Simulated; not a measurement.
**Calculated coordination and ¹⁴N quadrupole coupling for Al₈C₃N₄**

Cell: a structure deposited in the COD, its atoms then relaxed with PBE in this cell.

Space group R-3m:H (No. 166); a = 3.2110, c = 55.0700 Å, γ = 120.00°.

| site | Wyckoff | site symmetry | x | y | z |
| --- | --- | --- | --- | --- | --- |
| Al1 | 6c | 3m | 0.0000 | 0.0000 | 0.1501 |
| Al3 | 6c | 3m | 0.0000 | 0.0000 | 0.7747 |
| Al5 | 6c | 3m | 0.0000 | 0.0000 | 0.6842 |
| Al7 | 6c | 3m | 0.0000 | 0.0000 | 0.0626 |
| C9 | 6c | 3m | 0.0000 | 0.0000 | 0.8100 |
| C11 | 3a | -3m | 0.0000 | 0.0000 | 0.0000 |
| N12 | 6c | 3m | 0.0000 | 0.0000 | 0.0960 |
| N14 | 6c | 3m | 0.0000 | 0.0000 | 0.7176 |

One atom of each set is listed; the run and its k-mesh use a cell of 15 atoms with edges of 18.45, 18.45, 18.45 Å.

All values are calculated (DFT, r2SCAN, plane waves and PAW (field gradients read without the response of the frozen cores, which leaves them typically 4 to 6 % off), scalar-relativistic, 500 eV cutoff, Γ-centred 12×12×12 k-points, Fermi–Dirac smearing 0.05 eV), not measured.

Q(¹⁴N) = 20.44 mb.

Problem. Order the N environments from the weakest to the strongest quadrupole coupling.
A. N14: 4 Al at 1.84–1.96 Å; also 1 Al at 3.15 Å
B. N12: 4 Al at 1.84–1.97 Å; also 1 Al at 2.98 Å

Solution. A (0.291 MHz, η = 0.00), B (0.341 MHz, η = 0.00).

An axis of threefold or higher order runs through N14 and N12, so V_zz lies along it and η is zero.

The run finds no gap above 0.1 eV (a metal, or nearly one), so the gradients can move by 10 % or more with the k-mesh.

Time and hardware: the run behind this (15 atoms in its input) took 2.7 min on one thread of Intel Xeon Platinum 8488C (Sapphire Rapids), with a peak memory of 1.6 GiB. Launch command: `dft run input.yaml --threads 1 --pin off --max-ram 3072MiB --backend cpu --events-out ev --progress --plain --runs-dir out`. The host was shared with other jobs. The program was a development build.
